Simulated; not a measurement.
Kick test of a cell of Lu₂ZrO₄

The structure comes from a generated guess, relaxed at this level; another structure or a mixture of phases may lie lower.

Theory: DFT PBE, scalar-relativistic, plane waves, PAW. Cutoff 420 eV; k points 12×12×4 on the computed 7-atom cell (Γ-centred); Gaussian smearing, width 0.10 eV; no spin polarisation.

The cell below (7 atoms, space group P-3m1 (No. 164)) is relaxed within its symmetry.

```
Lu Zr O
1.0
     3.65502    0.00000    0.00000
    -1.82751    3.16534    0.00000
     0.00000    0.00000    8.81816
Lu Zr O
2 1 4
Direct
  0.66667 0.33333 0.66669
  0.33333 0.66667 0.33331
  0.00000 0.00000 0.00000
  0.66667 0.33333 0.91259
  0.33333 0.66667 0.08741
  0.66667 0.33333 0.39250
  0.33333 0.66667 0.60750
```

For the test it was strained at random (σ = 1.5 % a component), the atoms were moved at random (σ = 0.10 Å), and all was relaxed again on a coarse 6×6×4 mesh (in the run’s order of axes) with 0.20 eV smearing, with no symmetry imposed.

Problem. Does it come back?

Solution. It returns, within 1 meV/atom of the unmoved cell on that mesh and with the same symmetry when read at 0.1 Å (C2/m at 0.01 Å, so small strains and shifts remain). So it is stable against the distortions that fit this cell and that this random move excites. Modes that don't fit the cell aren't tested.

Wall-clock times with 7 atoms in the input, where recorded: PBE single point, 8.8 s; PBE cell relaxation (2 runs), 2 to 5.6 min each. They ran on one thread of Arm Neoverse V2. Launch command: `dft run input.yaml --threads 1 --pin off --max-ram 2560MiB --backend cpu --events-out ev --progress --plain --runs-dir out`. This isn't a like-for-like benchmark. The hosts were shared with other jobs. The program was a development build.
